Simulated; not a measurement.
# InAs: computed DOS

```yaml
crystal:
  lattice:
    - [4.36496, 0.00000, 0.00000]
    - [-2.18248, 3.78017, 0.00000]
    - [0.00000, 0.00000, 7.17346]
  atoms:
    - { symbol: In, position: [0.33333, 0.66667, 0.00075] }
    - { symbol: In, position: [0.66667, 0.33333, 0.50075] }
    - { symbol: As, position: [0.33333, 0.66667, 0.37525] }
    - { symbol: As, position: [0.66667, 0.33333, 0.87525] }
```

The cell was built from the wurtzite type and relaxed in the same program, and has space group P6_3mc; it needn't be a known or the stable phase.

No spin–orbit coupling, which matters for the heavy atoms here.

The calculation used DFT, PBE, all-electron LAPW, scalar-relativistic.

Settings: a Γ-centred 11×11×6 k mesh, Fermi–Dirac smearing of 0.08 eV, basis error target 1 meV/atom, no spin polarisation.

States per eV and cell, averaged over 0.6 eV, from -11.8 to 4.2 eV, with energies (bin centres) from the Fermi level; empty bins are left out. 

```csv
E (eV),total
-11.6,0.28
-11.0,1.27
-10.4,3.42
-9.8,1.70
-5.6,3.09
-5.0,1.81
-4.4,0.80
-3.8,0.50
-3.2,1.81
-2.6,2.62
-2.0,3.64
-1.4,4.06
-0.8,1.46
-0.2,0.21
0.4,0.03
1.0,0.49
1.6,2.89
2.2,2.32
2.8,0.93
3.4,3.66
4.0,2.85
```

Run time: the run behind this (4 atoms in its input) took 3.8 min on one thread (processor not recorded). The program was a development build.
